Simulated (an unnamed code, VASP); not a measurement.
One calculation of HgSe, two programs

File INCAR:

```
SYSTEM = HgSe
  ALGO = Normal
  EDIFF = 1E-6
  ENCUT = 520
  ISIF = 2
  ISMEAR = 0
  LASPH = .True.
  LCHARG = .False.
  LREAL = .False.
  LWAVE = .False.
  NBANDS = 16
  NELM = 80
  PREC = Accurate
  SIGMA = 0.05
```

The input KPOINTS:

```
k-points
0
Gamma
  6 6 6
  0 0 0
```

Contents of POSCAR:

```
HgSe
1.0
    3.6373066959      0.0000000000      0.0000000000
    0.0000000000      3.6373066959      0.0000000000
    0.0000000000      0.0000000000      3.6373066959
Hg Se
1 1
Direct
    0.0000000000      0.0000000000      0.0000000000
    0.5000000000      0.5000000000      0.5000000000
```

Input for the unnamed code:

```yaml
crystal:
  lattice:
    - [3.6373066959, 0.0, 0.0]
    - [0.0, 3.6373066959, 0.0]
    - [0.0, 0.0, 3.6373066959]
  atoms:
    - { symbol: Hg, position: [0.0, 0.0, 0.0] }
    - { symbol: Se, position: [0.5, 0.5, 0.5] }
basis:
  ecutwfc: 420
kpoints:
  mp_grid: { grid: [6, 6, 6] }
hamiltonian:
  xc: lda
scf:
  occupations: { method: gaussian, width: 0.05 }
output:
  forces: true
  stress: true
  eigenvalues: true
```

Measurements of this composition are mostly on another form, of space group No. 216.

Alike in both runs: task single point; functional LDA; k mesh 6 × 6 × 6; occupations gaussian, width 0.05 eV; no spin polarisation.

```csv
,VASP,unnamed code
version,VASP 6.6.1,unnamed code
potentials or method,"VASP PAW LDA potentials, release 64 (Hg, Se)","scalar-relativistic, plane waves, PAW"
plane-wave cutoff (eV),520,420
valence electrons in the cell,18,36
```

The unnamed code gave:

```
gap on the k mesh at the Fermi level (eV) : none
pressure (GPa)                            : -7.1
```

**Question.** Which values does VASP return?

**Answer.** gap on the k mesh at the Fermi level (eV): none; pressure (GPa): -6.9.

A gap of «none» marks a metal or a gap that the smearing closes. The two sets of potentials don't hold the same shells in valence.

Spin-orbit coupling is left out, which matters for the levels of Hg.

How long it took:

|  | unnamed code | VASP |
| --- | --- | --- |
| wall time | 2.7 s | not given |
| run on | 1 thread | 1 core |
| processor | not recorded | Intel Xeon Platinum 8488C (Sapphire Rapids) |
| launch command | `dft run input.yaml --threads 1 --pin off --max-ram 1228MiB --backend cpu --events-out ev --progress --plain --runs-dir out` | `mpirun -np 1 vasp_std > vasp.out` |

Each time is that of a single run on a shared host, so it is rough. A run may also have computed things that aren't shown. The unnamed code was a development build.
